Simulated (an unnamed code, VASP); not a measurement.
One calculation of LiH2, two programs

```
CELL_PARAMETERS angstrom
0.00000 2.85910 2.85910
2.85910 0.00000 2.85910
2.85910 2.85910 0.00000
ATOMIC_POSITIONS crystal
Li 0.50000 0.50000 0.50000
Li 0.75000 0.75000 0.75000
H 0.12500 0.12500 0.12500
H 0.62500 0.12500 0.12500
H 0.12500 0.12500 0.62500
H 0.12500 0.62500 0.12500
```

Change from the starting cell: species swapped into the PbAu2 type (Fd-3m, No. 227).

Alike in both runs: task relaxation of cell and atoms; functional PBE; k mesh 6 × 6 × 6; occupations gaussian, width 0.1 eV; no spin polarisation.

|  | VASP | unnamed code |
| --- | --- | --- |
| version | VASP 6.6.1 | unnamed code |
| potentials or method | VASP PAW PBE potentials, release 64 (Li_sv, H) | scalar-relativistic, plane waves, PAW |
| plane-wave cutoff (eV) | 600 | 420 |
| valence electrons in the cell | 10 | 10 |

|  | VASP | unnamed code | unnamed code less VASP |
| --- | --- | --- | --- |
| gap on the k mesh at the Fermi level, each at its own relaxed structure (eV) | none | none | - |
| relaxed volume (Å³/atom) | 6.43 | 6.43 | 0.000 |
| relaxed cell length with the largest relative difference (Å) | 3.792 | 3.792 | 0.0000 |
| energy change over the relaxation (meV/atom) | -31 | -29 | +1.5 |

A gap of «none» marks a metal or a gap that the smearing closes.

Caveats: the cutoff is under 1.25 times the usual one of these potentials, so pressure, stress and relaxed cells hold a basis-set (Pulay) error (VASP); the volume moved by over 15 %.

Cost of the runs:

|  | VASP | unnamed code |
| --- | --- | --- |
| wall time | not given | 3.2 s |
| run on | 1 core | 1 thread |
| processor | Intel Xeon Platinum 8259CL (Skylake/Cascade Lake) | AMD EPYC 7R13 (Zen 3) |
| launch command | `mpirun -np 1 vasp_std > vasp.out` | `dft run input.yaml --threads 1 --pin off --max-ram 2048MiB --backend cpu --events-out ev --progress --plain --runs-dir out` |

Each run was timed once on a host shared with other jobs, which can slow it. The unnamed code's time covers its whole relaxation, of 5 steps. The unnamed code was a development build. These times show the scale of the cost.
